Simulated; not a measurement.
This Mg₂ZnO₃ structure is the end of a relaxation. The cell was found from a structure generator's guess, not taken from experiment.

Theory: DFT PBE, scalar-relativistic, plane waves, PAW. Cutoff 420 eV, Γ-centred mesh, Gaussian smearing, no spin polarisation.

```xyz
6
Lattice="-1.6372 1.6372 6.8577 1.6372 -1.6372 6.8577 1.6372 1.6372 -6.8577" Properties=species:S:1:pos:R:3 pbc="T T T"
Mg    0.0000    0.0000    9.1386
Mg    0.0000    0.0000    4.5768
Zn    0.0000    0.0000    0.0000
O     0.0000    1.6372    1.1592
O     1.6372    0.0000    3.4288
O     0.0000    1.6372    5.6984
```

Formation energies are uncorrected and refer to the elements' standard structures at the same level (O₂ as a molecule).

Q: Find its symmetry and describe it.

A: I-4m2 (No. 119), with Mg and Zn ordered on zinc blende sites. Conventional cell: a = 3.274 Å, c = 13.715 Å. Mg has 4 O at 1.98–2.00 Å; Zn has 4 O at 2.01 Å; O on a site of symmetry 2mm is surrounded by 2 Mg at 1.98 Å and 2 Zn at 2.01 Å; O on a site of symmetry -4m2 has 4 Mg at 2.00 Å.

Q: What is its formation energy per atom?

A: −2.204 eV/atom. Whether it is stable depends on the other phases of the system, which aren't compared here.

Q: Is it a metal?

A: No, the gap on the 12×12×12 mesh is 2.24 eV.

The last run used a 12×12×12 mesh for its 6-atom cell and Gaussian smearing of 0.02 eV. Kohn–Sham gaps at this level usually fall short of measured ones. A structure relaxed within its symmetry needn't be a true minimum.

Wall time of the runs with 6 atoms in the input, where recorded: PBE single point, 2.1 s; PBE cell relaxation, 15 s. They ran on 4 threads of Intel Xeon Platinum 8488C (Sapphire Rapids). Launch command: `dft run input.yaml --threads 4 --pin off --max-ram 8192MiB --backend cpu --events-out ev --progress --plain --runs-dir out`. Each time covers all that its run computed. The hosts were shared, so the times are rough. The program was a development build.
